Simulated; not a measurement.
All numbers below come from an electronic-structure code, DFT PBE, scalar-relativistic, plane waves, PAW. Several structures of As2Se were relaxed, and the powder pattern of one of them was computed from 10° to 70° in 2θ (λ = 1.5406 Å; lines under 1 % are left out).

Cu Kα1 powder pattern (kinematic, no thermal factors).
2θ (°) (relative intensity): 18.83 (17), 25.39 (21), 33.54 (100), 37.21 (68), 38.19 (25), 38.74 (11), 48.16 (36), 51.72 (41), 52.16 (4), 54.38 (2), 55.22 (5), 62.39 (30), 63.06 (22)

Question: Which structure gives it?
A.

```
As Se
1.0
     4.57376    0.00000    0.00000
    -2.28688    3.96099    0.00000
     0.00000    0.00000    3.37823
As Se
2 1
Direct
  0.33333 0.66667 0.50000
  0.66667 0.33333 0.50000
  0.00000 0.00000 0.00000
```

B.

```
As Se
1.0
    -1.88786    1.88786    4.70987
     1.88786   -1.88786    4.70987
     1.88786    1.88786   -4.70987
As Se
2 1
Direct
  0.72169 0.72169 0.00000
  0.27831 0.27831 0.00000
  0.00000 0.00000 0.00000
```

C.

```
As Se
1.0
     3.73650    0.00000    0.00000
     0.00000    3.73650    0.00000
     0.00000    0.00000    4.96178
As Se
2 1
Direct
  0.50000 0.00000 0.90338
  0.00000 0.50000 0.09662
  0.00000 0.00000 0.50000
```

D.

```
As Se
1.0
     3.89548    0.00000    0.00000
    -1.94774    3.37359    0.00000
     0.00000    0.00000    4.85348
As Se
2 1
Cartesian
  0.0000 2.2491 1.7200
  1.9477 1.1245 3.1335
  0.0000 0.0000 0.0000
```

Answer: B. Its strongest line, at 2θ = 33.54°, has d = λ/(2 sin θ) = 2.670 Å and is the (1 1 0) reflection of the conventional I4/mmm cell with a = 3.776 Å, c = 9.420 Å. The others have their strongest lines at 34.9° (A); 38.6° (C); 32.3° (D).

The cells needn't be stable.
